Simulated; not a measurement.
# RuS2 (CdI2 type): how the settings move a single-point run

Question: which choices in the input matter for RuS2 (CdI2 type)?

Method: reference: DFT, r2SCAN, all-electron LAPW, scalar-relativistic.

1 further run of the same task is left out (set aside as unsound or not needed).

**1. Starting point**

Symmetry: P-3m1, No. 164, trigonal system. Conventional cell: a = 3.443 Å, b = 3.443 Å, c = 5.113 Å, α = 90.00°, β = 90.00°, γ = 120.00°. Ru (site symmetry -3m) has 6 S at 2.37 Å as nearest neighbours. S (site symmetry 3m) has 3 Ru at 2.37 Å as nearest neighbours.

As a file:

```cif
data_structure
_symmetry_space_group_name_H-M 'P-3m1'
_symmetry_Int_Tables_number 164
_cell_length_a 3.4428
_cell_length_b 3.4428
_cell_length_c 5.1134
_cell_angle_alpha 90.000
_cell_angle_beta 90.000
_cell_angle_gamma 120.000
_cell_volume 52.49
loop_
_atom_site_label
_atom_site_type_symbol
_atom_site_symmetry_multiplicity
_atom_site_Wyckoff_symbol
_atom_site_fract_x
_atom_site_fract_y
_atom_site_fract_z
_atom_site_occupancy
Ru1 Ru 1 a 0.00000 0.00000 0.00000 1
S1 S 2 d 0.33333 0.66667 0.25361 1
```

**2. Reference**

File input.yaml:

```yaml
crystal:
  lattice:
    - [3.4427884332, 0.0, 0.0]
    - [-1.7213942166, 2.981542243, 0.0]
    - [0.0, 0.0, 5.1133983325]
  atoms:
    - { symbol: Ru, position: [0.0, 0.0, 0.0] }
    - { symbol: S, position: [0.3333333333, 0.6666666667, 0.2536057355] }
    - { symbol: S, position: [0.6666666667, 0.3333333333, 0.7463942645] }
kpoints:
  mp_grid: { grid: [12, 12, 7] }
  band_path:
    path:
      - [0.0, 0.0, 0.0]
      - [0.5, 0.0, 0.0]
      - [0.3333333333, 0.3333333333, 0.0]
      - [0.0, 0.0, 0.0]
      - [0.0, 0.0, 0.5]
      - [0.5, 0.0, 0.5]
      - [0.3333333333, 0.3333333333, 0.5]
      - [0.0, 0.0, 0.5]
      - [0.5, 0.0, 0.5]
    npoints: 5
scf:
  occupations: { method: fermi_dirac, width: 0.05 }
hamiltonian:
  xc: r2scan
  pseudopotentials: { kind: all_electron, lapw: { basis_error: 0.001 } }
output:
  forces: true
  stress: true
  eigenvalues: true
```

On the command line:

```sh
$ dft run input.yaml --threads 1 --pin off --max-ram 4096MiB --backend cpu --events-out ev --progress --plain --runs-dir out
```

**3. Changing settings: mp_grid.shift [0.5, 0.5, 0.5], occupations.method methfessel_paxton, occupations.width 0.15**

input.yaml, as its differences from that of step 2:

```diff
@@ -10,3 +10,3 @@
 kpoints:
-  mp_grid: { grid: [12, 12, 7] }
+  mp_grid: { grid: [12, 12, 7], shift: [0.5, 0.5, 0.5] }
   band_path:
@@ -24,3 +24,3 @@
 scf:
-  occupations: { method: fermi_dirac, width: 0.05 }
+  occupations: { method: methfessel_paxton, width: 0.15 }
 hamiltonian:
```

Before running it: what results should come out? Wanted: for each run, ending; energy change; pressure; gap; force.

**Answer**, as computed:

| run | ending | energy change | pressure (GPa) | gap (eV) | force (eV/Å) | cycles | time |
| --- | --- | --- | --- | --- | --- | --- | --- |
| reference | converged | 0 | -1.7 | 0.00 | 0.12 | 8 | 40 s |
| 1: mp_grid.shift [0.5, 0.5, 0.5], occupations.method methfessel_paxton, occupations.width 0.15 | converged | +0.3 meV/atom (σ→0) | -1.7 | 0.00 | 0.13 | 9 | 92 s |

Residual by cycle in the longest SCF loop of each run; runs are numbered as in the table. The quantity is the density residual dr2, in eV.

| cycle | reference | run 1 |
| --- | --- | --- |
| 1 | 2.36 | 2.35 |
| 2 | 0.296 | 0.286 |
| 3 | 0.162 | 0.174 |
| 4 | 0.00451 | 0.00448 |
| 5 | 2.3e-4 | 3.6e-4 |
| 6 | 1.3e-5 | 3.1e-5 |
| 7 | 8.9e-7 | 2.5e-6 |
| 8 | 5.6e-8 | 1.4e-7 |
| 9 | - | 7.0e-9 |

Changing the k-point mesh and smearing hardly moves the energy: +0.3 meV/atom. Cost: 9 SCF cycles against 8, 92 s against 40 s. The reference leaves spin out although Ru can carry a moment, so its state need not be the lowest.

Hardware used for the timed runs behind this: one thread of Intel Xeon Platinum 8488C (Sapphire Rapids). The hosts were shared with other jobs. The program was a development build.
